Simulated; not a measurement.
The elements of this relaxed trial crystal are hidden behind letters.

```
lattice vectors (Å)
  -2.8335    2.8335    5.6015
   2.8335   -2.8335    5.6015
   2.8335    2.8335   -5.6015
fractional positions
X 0.0000 0.0000 0.0000
Z 0.7500 0.2500 0.5000
Z 0.5000 0.5000 0.0000
Z 0.2500 0.7500 0.5000
Q 0.6714 0.1067 0.0000
Q 0.8933 0.8933 0.5647
Q 0.3286 0.3286 0.4353
Q 0.1067 0.6714 0.0000
```

Level of theory: DFT PBE, scalar-relativistic, plane waves, PAW. The final run on the 8-atom cell used 420 eV, a Γ-centred 8×8×8 mesh, 0.02 eV smearing and no spin polarisation.

* Space group: I-42m (No. 121)
* Conventional cell: a = 5.667 Å, c = 11.203 Å
* Volume per atom: 22.49 Å³
* Density: 4.38 g/cm³
* Energy over the elements: −0.729 eV/atom
* Gap on the 8×8×8 mesh of the 8-atom cell: 1.62 eV

Energies are uncorrected and count from the elements' standard states at the same level.

Question: X is an s-block element of period 2, Z is a d-block element of period 5 and Q is a p-block element of period 3. Which elements are they?

Answer: X = Be, Z = Cd, Q = S, so the formula is BeCd3S4. Density times volume gives a mean mass of 4.38 × 22.49/1.6605 = 59.3 u per atom, and this set has 59.3 u. Be has 4 S at 2.14 Å; around Cd on a site of symmetry -4 lie 4 S at 2.55 Å; S is surrounded by 1 Be at 2.14 Å and 3 Cd at 2.55–2.58 Å; 1 more site not described. Other sets within the hints have nearly the same mass, so mass alone doesn't settle it; this one was computed.

Kohn–Sham gaps at this level usually fall short of measured ones. A later test with randomly moved atoms came back to the same energy, though modes that don't fit the test's cell weren't probed.

Cost: of two of the runs behind this (PBE cell relaxation; inputs of 8 atoms), the shorter needed 26 s of wall time and the longer 2.7 min, on one thread of Intel Xeon Platinum 8259CL (Skylake/Cascade Lake). Launch command: `dft run input.yaml --threads 1 --pin off --max-ram 2560MiB --backend cpu --events-out ev --progress --plain --runs-dir out`. The hosts were shared with other jobs. The program was a development build.
